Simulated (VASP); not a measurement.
# Sn2Ge (P6/mmm) in VASP: a series of runs, part 2 of 2

VASP 6.6.1.

## (3) Relaxation of cell and atoms, PBE

This run uses another cell than the first one, of 21.53 Å³/atom, 0.838 times its volume.

Contents of INCAR:

```
  ALGO = Fast
  EDIFF = 1E-4
  EDIFFG = -0.08
  ENCUT = 520
  GGA = PE
  IBRION = 2
  ISIF = 3
  ISMEAR = 0
  LASPH = True
  LCHARG = False
  LREAL = False
  LWAVE = False
  NELM = 60
  NSW = 24
  PREC = Normal
  SIGMA = 0.15
```

Contents of KPOINTS:

```
k-points
0
Gamma
  6 6 4
```

Contents of POSCAR:

```
Sn2Ge
1.0
    3.8863374300      0.0000000000      0.0000000000
   -1.9431687100      3.3656669400      0.0000000000
    0.0000000000      0.0000000000      4.9380029300
Sn Ge
2 1
Direct
    0.3333333300      0.6666666700      0.2500000000
    0.6666666700      0.3333333300      0.7500000000
    0.0000000000      0.0000000000      0.0000000000
```

Potentials or basis: VASP PAW PBE potentials, release 64 (Sn_d, Ge_d).

On the command line:

```sh
> cat potpaw_PBE.64/Sn_d/POTCAR potpaw_PBE.64/Ge_d/POTCAR > POTCAR
> mpirun -np 1 vasp_std > vasp.out
```

OUTCAR:

```text
EDIFF = 1E-4
   EDIFFG = -0.08
   ENCUT = 520
   GGA = PE
   IBRION = 2
   ISIF = 3
   ISMEAR = 0
   LASPH = True
   LREAL = False
   NELM = 60
   NSW = 24
   PREC = Normal

 ion  position               nearest neighbor table
   1  0.333  0.667  0.250-   3 2.56   3 2.56   3 2.56   2 3.34   2 3.34   2 3.34   2 3.34   2 3.34
                             2 3.34
   2  0.667  0.333  0.750-   3 2.56   3 2.56   3 2.56   1 3.34   1 3.34   1 3.34   1 3.34   1 3.34
                             1 3.34
   3  0.000  0.000  0.000-   1 2.56   2 2.56   1 2.56   2 2.56   2 2.56   1 2.56

  LATTYP: Found a hexagonal cell.
 ALAT       =     3.8863374300
 C/A-ratio  =     1.2706058130

  Lattice vectors:

 A1 = (   3.8863374300,   0.0000000000,   0.0000000000)
 A2 = (  -1.9431687100,   3.3656669400,   0.0000000000)
 A3 = (   0.0000000000,   0.0000000000,   4.9380029300)

Analysis of symmetry for initial positions (statically):
=====================================================================
 Subroutine PRICEL returns:
 Original cell was already a primitive cell.

 Routine SETGRP: Setting up the symmetry group for a
 hexagonal supercell.

 Subroutine GETGRP returns: Found 12 space group operations
 (whereof 12 operations were pure point group operations)
 out of a pool of 24 trial point group operations.

The static configuration has the point symmetry D_3d.

Analysis of symmetry for dynamics (positions and initial velocities):
=====================================================================
 Subroutine PRICEL returns:
 Original cell was already a primitive cell.

 Routine SETGRP: Setting up the symmetry group for a
 hexagonal supercell.

 Subroutine GETGRP returns: Found 12 space group operations
 (whereof 12 operations were pure point group operations)
 out of a pool of 24 trial point group operations.

The dynamic configuration has the point symmetry D_3d.

 Subroutine INISYM returns: Found 12 space group operations
 (whereof 12 operations are pure point group operations),
 and found     1 'primitive' translations

----------------------------------------------------------------------------------------

                                     Primitive cell

  volume of cell :      64.5897

  direct lattice vectors                    reciprocal lattice vectors
     3.886337430  0.000000000  0.000000000     0.257311677  0.148558965  0.000000000
    -1.943168710  3.365666940  0.000000000     0.000000000  0.297117932  0.000000000
     0.000000000  0.000000000  4.938002930     0.000000000  0.000000000  0.202511018

  length of vectors
     3.886337430  3.886337426  4.938002930     0.297117931  0.297117932  0.202511018

  position of ions in fractional coordinates (direct lattice)
     0.333333330  0.666666670  0.250000000
     0.666666670  0.333333330  0.750000000
     0.000000000  0.000000000  0.000000000

  ion indices of the primitive-cell ions
   primitive index   ion index
                 1           1
                 2           2
                 3           3

----------------------------------------------------------------------------------------

 KPOINTS: k-points

Automatic generation of k-mesh.
 Grid dimensions read from file:
 generate k-points for:    6    6    4

 Generating k-lattice:

  Cartesian coordinates                     Fractional coordinates (reciprocal lattice)
     0.042885279  0.024759828  0.000000000     0.166666667  0.000000000  0.000000000
     0.000000000  0.049519655  0.000000000     0.000000000  0.166666667  0.000000000
     0.000000000  0.000000000  0.050627754     0.000000000  0.000000000  0.250000000

  Length of vectors
     0.049519655  0.049519655  0.050627754

  Shift w.r.t. Gamma in fractional coordinates (k-lattice)
     0.000000000  0.000000000  0.000000000

 Subroutine IBZKPT returns following result:
 ===========================================

 Found     24 irreducible k-points:

 Following reciprocal coordinates:
            Coordinates               Weight
  0.000000  0.000000  0.000000      1.000000
  0.166667 -0.000000  0.000000      6.000000
  0.333333 -0.000000  0.000000      6.000000
  0.500000  0.000000  0.000000      3.000000
  0.166667  0.166667  0.000000      6.000000
  0.333333  0.166667  0.000000     12.000000
[... 16 lines left out ...]
  0.333333  0.166667  0.500000     12.000000
  0.333333  0.333333  0.500000      2.000000
   k-points           NKPTS =     24   k-points in BZ     NKDIM =     24   number of bands    NBANDS=     25
   number of dos      NEDOS =    301   number of ions     NIONS =      3
   total plane-waves  NPLWV =  16128
   dimension x,y,z NGX =    24 NGY =   24 NGZ =   28
   dimension x,y,z NGXF=    48 NGYF=   48 NGZF=   56
   ions per type =               2   1
   NGX,Y,Z   is equivalent  to a cutoff of  10.27, 10.27,  9.43 a.u.
   NGXF,Y,Z  is equivalent  to a cutoff of  20.53, 20.53, 18.85 a.u.
 SYSTEM =  unknown system
   PREC   = normal    normal or accurate (medium, high low for compatibility)
   ISTART =      0    job   : 0-new  1-cont  2-samecut
   ICHARG =      2    charge: 1-file 2-atom 10-const
   ISPIN  =      1    spin polarized calculation?
   LNONCOLLINEAR =      F non collinear calculations
   LSORBIT =      F    spin-orbit coupling
   LASPH  =      T    aspherical Exc in radial PAW
   ENCUT  =  520.0 eV  38.22 Ry    6.18 a.u.   7.23  7.23  9.18*2*pi/ulx,y,z
   NELM   =     60;   NELMIN=  2; NELMDL= -5     # of ELM steps
   EDIFF  = 0.1E-03   stopping-criterion for ELM
   LREAL  =      F    real-space projection
   EDIFFG = -.8E-01   stopping-criterion for IOM
   NSW    =     24    number of steps for IOM
   IBRION =      2    ionic relax: 0-MD 1-quasi-New 2-CG
   NFREE  =      1    steps in history (QN), initial steepest desc. (CG)
   ISIF   =      3    stress and relaxation
   ISYM   =      2    0-nonsym 1-usesym 2-fastsym
   POTIM  = 0.5000    time-step for ionic-motion
   TEBEG  =    0.0;   TEEND  =   0.0 temperature during run
   PSTRESS=    0.0 pullay stress
   NELECT =      42.0000    total number of electrons
   NUPDOWN=      -1.0000    fix difference up-down
   EMIN   =  10.00;   EMAX   =-10.00  energy-range for DOS
   EFERMI =   0.00;   METHOD = LEGACY
   ISMEAR =     0;   SIGMA  =   0.15  broadening in eV -4-tet -1-fermi 0-gaus
   EFERMI_NEDOS =   21; number of points for ismear=-14 and -15
   IALGO  =     68    algorithm
   IMIX   =      4    mixing-type and parameters
     AMIX     =   0.40;   BMIX     =  1.00
     AMIX_MAG =   1.60;   BMIX_MAG =  1.00
  volume/ion in A,a.u.               =      21.53       145.29
  Fermi-wavevector in a.u.,A,eV,Ry     =   1.418307  2.680212 27.369411  2.011595
  Thomas-Fermi vector in A             =   2.539446
   LORBIT       =      0    0 simple, 1 ext, 2 COOP (PROOUT), +10 PAW based schemes
   GGA     = PE    functional components
   LHFCALC =     F    Hartree Fock is set to
   AEXX    =    0.0000 exact exchange contribution
   IVDW    =     0    specifies the selected vdW correction
   LEPSILON=     F    determine dielectric tensor
   LRPA    =     F    only Hartree local field effects (RPA)
 conjugate gradient relaxation of ions
 non-spin polarized calculation
 RMM-DIIS sequential band-by-band and
 Gauss-broadening in eV      SIGMA  =   0.15
  energy-cutoff  :      520.00
  volume of cell :       64.59
 maximum number of plane-waves:      1770
   NGX = 15   NGY = 15   NGZ = 19

--------------------------------------- Ionic step        1  -------------------------------------------

 number of electron      42.0000080 magnetization

 Free energy of the ion-electron system (eV)
  ---------------------------------------------------
  ext. energy  EPLUGINS =         0.00000000
  ---------------------------------------------------
  free energy    TOTEN  =       -10.42497671 eV

  energy without entropy =      -10.41132401  energy(sigma->0) =      -10.41815036

------------------------ aborting loop because EDIFF is reached ----------------------------------------

  FORCE on cell =-STRESS in cart. coord.  units (eV):
  Direction    XX          YY          ZZ          XY          YZ          ZX
  --------------------------------------------------------------------------------------
  -------------------------------------------------------------------------------------
  Total       11.1177563     11.1177563      6.9014749      0.0000000     -0.0000000     -0.0000000
  in kB      275.7812569    275.7812565    171.1943819      0.0000004     -0.0000000     -0.0000000
  external PRESSURE =     240.9189651 kB  Pullay stress =       0.0000000 kB
[... 1453 lines left out ...]
     24      11.0304      0.00000
     25      11.4449      0.00000

[... ionic steps 4 to 12 ...]

--------------------------------------- Ionic step       13  -------------------------------------------

 number of electron      42.0000021 magnetization

------------------------ aborting loop because EDIFF is reached ----------------------------------------
[... 69 lines left out ...]
--------------------------------------- Ionic step       15  -------------------------------------------

 number of electron      42.0000000 magnetization

 Free energy of the ion-electron system (eV)
  ---------------------------------------------------
  ext. energy  EPLUGINS =         0.00000000
  ---------------------------------------------------
  free energy    TOTEN  =       -11.86573489 eV

  energy without entropy =      -11.84861848  energy(sigma->0) =      -11.85717668

 E-fermi :   6.7206     XC(G=0): -10.0772

 val. band max:        6.7155081522   @ k =   0.5000   0.0000   0.5000
 cond. band min:       6.7621443291   @ k =   0.3333   0.1667   0.0000
 fundamental gap:      0.0466361769
 Fermi energy:         6.7206432391
[... 700 lines left out ...]
  FREE ENERGIE OF THE ION-ELECTRON SYSTEM (eV)
  ---------------------------------------------------
  free  energy   TOTEN  =       -11.8657348936 eV

  energy  without entropy=      -11.8486184764  energy(sigma->0) =      -11.85717668

 reached required accuracy - stopping structural energy minimisation
```

CONTCAR:

```text
Sn2Ge
   1.00000000000000
     4.2952100100463806    0.0000000006179621   -0.0000000000000000
    -2.1476049989619805    3.7197609802648959    0.0000000000000000
    -0.0000000000000000   -0.0000000000000000    4.9942017910955006
  Sn              Ge
     2     1
Direct
     0.3333333300000021    0.6666666699999979    0.2836432666390747
     0.6666666699999979    0.3333333300000021    0.7163567333609252
     0.0000000000000000    0.0000000000000000    0.0000000000000000

  0.00000000E+00  0.00000000E+00  0.00000000E+00
  0.00000000E+00  0.00000000E+00  0.00000000E+00
  0.00000000E+00  0.00000000E+00  0.00000000E+00
```

Wall time 3 min (1 thread of AMD EPYC 9R14 (Zen 4), shared host); peak memory 0.13 GiB.

Results:

```
Free energy                            : -11.8657 eV
Relaxed volume                         : 26.60 Å³/atom
Relaxed cell                           : a = 4.295 Å, b = 4.295 Å, c = 4.994 Å, α = 90.00°, β = 90.00°, γ = 120.00°
Space group after relaxing (to 0.05 Å) : P-3m1 (No. 164)
Energy gained by relaxing              : 480.3 meV/atom
Ionic steps                            : 15
Pressure after relaxing                : -0.1 GPa
Largest force after relaxing           : 0.068 eV/Å
Band gap on the k mesh                 : none (metal or under the smearing width)
```

Forces on the atoms (eV/Å):
```
Sn   0.000  0.000  0.068
Sn   0.000  0.000 -0.068
Ge   0.000  0.000  0.000
```

Stress tensor (GPa, compression positive):
```
-0.28  0.00  0.00
 0.00 -0.28  0.00
 0.00  0.00  0.13
```

The path:
| step | energy change (eV) | largest force (eV/Å) | pressure (GPa) | volume (Å³) |
| --- | --- | --- | --- | --- |
| 1 | 0.0000 | 3.0580 | 24.09 | 64.59 |
| 2 | -0.9369 | 0.4596 | -6.90 | 99.71 |
| 3 | -1.3976 | 0.2571 | -0.67 | 83.44 |
| 4 | -1.3983 | 0.3150 | -0.39 | 83.03 |
| 5 | -1.4124 | 0.2372 | -0.27 | 82.21 |
| 6 | -1.4211 | 0.2237 | -0.14 | 81.60 |
| 7 | -1.4330 | 0.1656 | 0.34 | 80.37 |
| 8 | -1.4331 | 0.0830 | 1.23 | 77.92 |
| 9 | -1.4362 | 0.1929 | 0.18 | 79.60 |
| 10 | -1.4366 | 0.1229 | 1.01 | 78.76 |
| 11 | -1.4368 | 0.1890 | 0.55 | 79.18 |
| 12 | -1.4369 | 0.1411 | 0.37 | 79.07 |
| 13 | -1.4368 | 0.1323 | 0.51 | 78.91 |
| 14 | -1.4405 | 0.0260 | -0.92 | 80.08 |
| 15 | -1.4408 | 0.0681 | -0.14 | 79.79 |

Final structure:
```
Sn Ge
1.0
     4.29521    0.00000    0.00000
    -2.14760    3.71976    0.00000
     0.00000    0.00000    4.99420
Sn Ge
2 1
Cartesian
  0.0000 2.4798 1.4166
  2.1476 1.2399 3.5776
  0.0000 0.0000 0.0000
```

Levels at points of the mesh, in eV from the Fermi level:
```
           k point  band 19  band 20  band 21  band 22  band 23  band 24
(0.00, 0.00, 0.00)    -0.51    -0.51     0.41     0.43     0.43     2.09
(0.50, 0.00, 0.00)    -2.73    -2.00    -1.76    -0.75     2.19     3.30
(0.00, 0.00, 0.50)    -0.49    -0.49     0.71     1.74     1.74     2.61
(0.50, 0.00, 0.50)    -4.67    -1.81    -0.66    -0.01     0.20     5.25
```

Caveat: the volume moved by over 15 % at a fixed basis, so the end points are rough; the relaxation stopped at a loose force limit of 0.08 eV/Å, so its end isn't a converged minimum.
